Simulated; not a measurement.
Level of theory: DFT PBE, scalar-relativistic, plane waves, PAW. Settings: cutoff 420 eV, Γ-centred meshes spaced at most about 0.3 Å⁻¹ (2π included), Gaussian smearing. No spin polarisation.

These are static total energies at zero pressure.

Compare these two cells of Si2Se, each relaxed at this level.

A.

Space group Cm (No. 8). a = 13.219 Å, b = 3.609 Å, c = 6.996 Å, α = 90.00°, β = 95.35°, γ = 90.00°
```tsv
atom	site	symmetry	x	y	z
Si	2a	m	0.1635	0.0000	0.9692
Si	2a	m	0.0027	0.0000	0.7856
Si	2a	m	0.3379	0.0000	0.8787
Si	2a	m	0.4300	0.0000	0.6017
Se	2a	m	0.4079	0.5000	0.0810
Se	2a	m	0.1564	0.5000	0.1837
```

B.

Space group Pm (No. 6). a = 5.869 Å, b = 3.809 Å, c = 6.879 Å, α = 90.00°, β = 103.55°, γ = 90.00°
| atom | site | symmetry | x | y | z |
| --- | --- | --- | --- | --- | --- |
| Si | 1a | m | 0.6897 | 0.0000 | 0.3564 |
| Si | 1b | m | 0.9403 | 0.5000 | 0.4086 |
| Si | 1a | m | 0.7103 | 0.0000 | 0.6929 |
| Si | 1b | m | 0.1599 | 0.5000 | 0.7340 |
| Se | 1b | m | 0.5774 | 0.5000 | 0.8725 |
| Se | 1a | m | 0.0890 | 0.0000 | 0.9356 |

Problem. Which is lower in energy, and by how much?

Solution. A is lower, by 109 meV/atom. A has space group Cm (No. 8), 27.7 Å³/atom and a gap of 0.51 eV on its mesh; B has space group Pm (No. 6), 24.9 Å³/atom and a gap of 0.21 eV. Counting Se atoms around Si (those within 1.25 times the shortest such distance or 1.15 times the sum of covalent radii; a plus sign parts nearer from farther groups; the shortest distance is added where it is long for a bond; a slash parts the counts of unlike sites), A has Si 1/2/5+3 from 3.8 Å and B has Si 3/7 from 3.8 Å. A holds Si–Si nets (shortest 2.37 Å); B holds Si–Si chains (shortest 2.29 Å). Even the lower one lies +0.10 eV/atom against the reference forms of the elements (uncorrected), so neither is stable at this level. In A, Si on its first site has 2 Se at 2.35 Å and 2 Si at 2.38–2.45 Å; Si on its second site is surrounded by 3 Si at 2.37–2.38 Å, 1 Se at 2.51 Å and 2 Si at 2.95 Å; around Se on its first site lie 3 Si at 2.42–2.51 Å; 3 more sites not described. In B, around Si on its first site lie 3 Si at 2.29–2.38 Å; Si on its second site is surrounded by 3 Si at 2.31–2.38 Å; around Se on its first site lie 3 Si at 2.41–2.49 Å; 3 more sites not described. Origin: A and B, each invented, then shaken at random and relaxed again. The lowest form computed isn't among them: it has space group C2/m (No. 12), 20.7 Å³/atom and lies 47 meV/atom below the best shown.

No dispersion correction is applied, so the spacing and binding between layers, chains or molecules are poorly described (Cm, Pm), and this can change margins and order among such cells. Kohn–Sham gaps at this level usually fall short of measured ones. Cells relaxed within their symmetry can be saddle points. Some candidate types were left out of the draw beforehand, so a known form may be missing.
